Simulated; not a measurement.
Crystal: PtS.

```
CELL_PARAMETERS angstrom
0.00000 2.66755 2.66755
2.66755 0.00000 2.66755
2.66755 2.66755 0.00000
ATOMIC_POSITIONS crystal
Pt 0.50000 0.50000 0.50000
S 0.00000 0.00000 0.00000
```

The cell comes from a database or a generator and needn't be the stable form of this composition.

```yaml
Program: an electronic-structure code
Task: relaxation of cell and atoms
Functional: RPBE
Potentials_or_basis: built-in PAW
Cutoff: "420 eV (not typed: the program's choice for these potentials)"
k_mesh: 9 × 9 × 9
Occupations: fermi-dirac, width 0.05 eV
Spin: no spin polarisation
```

At the start: volume 18.98 Å³/atom.

Question: Where does the relaxation end?

Answer: It ends after 5 steps and the volume is 16.47 Å³/atom (-13.3 %); space group Fm-3m (No. 225, to 0.05 Å).

The path:
```
step  energy change (eV)  largest force (eV/Å)  volume (Å³)
   1              0.0000                0.0000        37.96
   2             -0.2460                0.0000        32.68
   3             -0.2466                0.0000        33.01
   4             -0.2467                0.0000        32.93
   5             -0.2453                0.0000        32.93
```

Final structure:
```yaml
crystal:
  lattice:
    - [0.00000, 2.54403, 2.54403]
    - [2.54403, 0.00000, 2.54403]
    - [2.54403, 2.54403, 0.00000]
  atoms:
    - { symbol: Pt, position: [0.50000, 0.50000, 0.50000] }
    - { symbol: S, position: [0.00000, 0.00000, 0.00000] }
```

Caveat: the plane-wave basis is chosen anew once the cell has moved, so the energies of steps on either side of that aren't comparable; the PAW data sets come from PBE, with cores solved anew for the run's functional, which leaves a small shift of forces and pressure.

The RPBE cell relaxation behind this (2 atoms in its input) needed 3.6 s of wall time on 2 threads of AMD EPYC 7R43 (Zen 3), with a peak memory of 0.36 GiB. The command was `dft run input.yaml --threads 2 --pin off --max-ram 5632MiB --backend cpu --events-out ev --progress --plain --runs-dir out`. The host was shared, so the time is rough. The program was a development build.
